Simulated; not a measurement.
# RaCl2 (MoSi2 type): equation of state and elastic constants

One table from this session's results is given with a row withheld; the runs are named, their logs left out.

Program: an electronic-structure code. Level of theory: DFT PBE, scalar-relativistic, plane waves, PAW. These are calculated values, not measurements.

2 further runs of the same task are left out: 2 that didn't finish.

### The system as given

The structure is tetragonal, space group I4/mmm (No. 139). The conventional cell has a = 4.293 Å, b = 4.293 Å, c = 9.878 Å, α = 90.00°, β = 90.00°, γ = 90.00°. Ra (site symmetry 4/mmm) is surrounded by 10 Cl at 3.37 to 3.42 Å. Cl (site symmetry 4mm) is surrounded by 5 Cl at 3.13 to 3.53 Å and 5 Ra at 3.37 to 3.42 Å.

Structure file:

```
Ra Cl
1.0
    -2.14642    2.14642    4.93899
     2.14642   -2.14642    4.93899
     2.14642    2.14642   -4.93899
Ra Cl
1 2
Direct
  0.00000 0.00000 0.00000
  0.34154 0.34154 0.00000
  0.65846 0.65846 0.00000
```

An earlier run at PBE left this cell at 30.339 Å³/atom and 0.00 GPa (8×8×8 mesh).

Volume factors to run: 0.980, 1.020, 0.960, 1.040, 1.070, 1.100, 0.945.

The first run:

Contents of input.yaml:

```yaml
crystal:
  lattice:
    - [-2.1320121362, 2.1320121362, 4.9058438641]
    - [2.1320121362, -2.1320121362, 4.9058438641]
    - [2.1320121362, 2.1320121362, -4.9058438641]
  atoms:
    - { symbol: Ra, position: [0.0, 0.0, 0.0] }
    - { symbol: Cl, position: [0.3415389999, 0.3415389999, 0.0] }
    - { symbol: Cl, position: [0.6584610001, 0.6584610001, 0.0] }
basis:
  ecutwfc: 600
  ecutrho_ratio: 5
kpoints:
  mp_grid: { grid: [8, 8, 8] }
hamiltonian:
  xc: pbe
scf:
  occupations: { method: gaussian, width: 0.05 }
output:
  forces: true
  stress: true
  eigenvalues: true
relax:
  f_tol: 0.01
  max_steps: 40
  cell: { stress_tol: 0.1, fix: [volume] }
```

On the command line:

```sh
$ dft run input.yaml --threads 2 --pin off --max-ram 3072MiB --backend cpu --events-out ev --progress --plain --runs-dir out
```

Among the steps run: At 0.980 of the relaxed volume; Volume × 1.020; Volume × 0.960; At 1.040 of the relaxed volume; At 1.070 of the relaxed volume; Volume × 1.100; Volume × 0.945.

One of the session's tables, all rows but one given; the rest of the session is left out.

```
volume (Å³/atom)  energy (meV/atom)  pressure (GPa)  gap (eV)
          28.671               9.72            1.97      3.22
          29.126                  ?               ?         ?
          29.733               1.20            0.65      3.29
          30.339               0.00            0.00      3.32
          30.946               1.12           -0.58      3.36
          31.553               4.30           -1.09      3.38
          32.463              12.45           -1.76      3.42
          33.373              24.04           -2.31      3.46
```

Q: Estimate the row for volume (Å³/atom) = 29.126 from the others.

Worked estimate for «energy (meV/atom)». A straight line through the neighbours (28.671, 9.72) and (29.733, 1.20) gives 9.72 + (1.20 − 9.72) × (29.126 − 28.671) / (29.733 − 28.671) = 6.07; a parabola fitted to 3 rows on both sides gives 5.07.

The run gave: energy (meV/atom): 4.99; pressure (GPa): 1.37; gap (eV): 3.25. In «energy (meV/atom)» the line misses by +1.08 and the parabola by +0.08.

volume (Å³/atom), energy (meV/atom) and a bar:
```
    28.67        9.7 ############
    29.13        5.0 ######
    29.73        1.2 #
    30.34        0.0 
    30.95        1.1 #
    31.55        4.3 #####
    32.46       12.5 ################
    33.37       24.0 ##############################
```

Caveats from the session: Spin–orbit coupling is left out, though the cell holds Ra; in elements this heavy it can shift levels and gaps by tenths of an eV.

Wall times with 3 atoms in the input, where recorded: PBE fixed-volume relaxation (7 runs), 21 to 33 s each; PBE single point, 33 s; PBE elastic-constant run, 3.7 min. They ran on 2 threads of Arm Neoverse V1. Each time covers all that its run computed. The hosts were shared with other jobs. The program was a development build.
